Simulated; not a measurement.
Level of theory: DFT PBE, scalar-relativistic, plane waves, PAW. Settings: cutoff 420 eV, Γ-centred meshes spaced at most about 0.3 Å⁻¹, and about 0.25 Å⁻¹ or finer for metals (2π included), Gaussian smearing. No spin polarisation.

Temperature and zero-point effects are left out.

Problem. Order these relaxed structures of Ta5W by energy, lowest first, with the energy over the lowest of them.
A.

```xyz
6
Lattice="2.7619 0.0000 0.0000 0.0000 2.7619 0.0000 0.0000 0.0000 14.3023" Properties=species:S:1:pos:R:3 pbc="T T T"
Ta    0.0000    0.0000   11.8863
Ta    1.3810    1.3810    0.0000
Ta    0.0000    0.0000    2.4159
Ta    1.3810    1.3810    4.8100
Ta    1.3810    1.3810    9.4922
W     0.0000    0.0000    7.1511
```

B.

```xyz
6
Lattice="2.7568 0.0000 0.0000 0.0000 4.7691 0.0000 0.0000 0.0000 8.3031" Properties=species:S:1:pos:R:3 pbc="T T T"
Ta    0.0000    0.0000    6.8862
Ta    1.3784    2.3846    0.0000
Ta    0.0000    0.0000    1.4169
Ta    1.3784    2.3846    2.7886
Ta    1.3784    2.3846    5.5145
W     0.0000    0.0000    4.1515
```

C.

```xyz
6
Lattice="1.6421 -2.3374 0.0000 1.6421 2.3374 0.0000 0.0000 0.0000 13.9542" Properties=species:S:1:pos:R:3 pbc="T T T"
Ta    0.0000    0.0000    2.2381
Ta    1.6421    0.0000    4.6069
Ta    0.0000    0.0000    6.9771
Ta    1.6421    0.0000    9.3473
Ta    0.0000    0.0000   11.7161
W     1.6421    0.0000    0.0000
```

Solution. C (0 meV/atom), B (206 meV/atom), A (222 meV/atom). Forms: C Cmmm; B Pmmm; A P4/mmm. Counting all near atoms (those within 1.25 times the shortest distance at each site; a plus sign parts nearer from farther groups; a slash parts the counts of unlike sites): C has Ta 8+6, W 8+6; B has Ta 12/4+8, W 4+8; A has Ta 4+8, W 4+8. All come from invented guesses.

For metals, differences of a few meV/atom aren't resolved. These runs have no spin–orbit coupling, which can matter for Ta and W. Cells relaxed within their symmetry can be saddle points. Some structure types and database cells were kept out of the candidates from the start, so a known form may be missing.
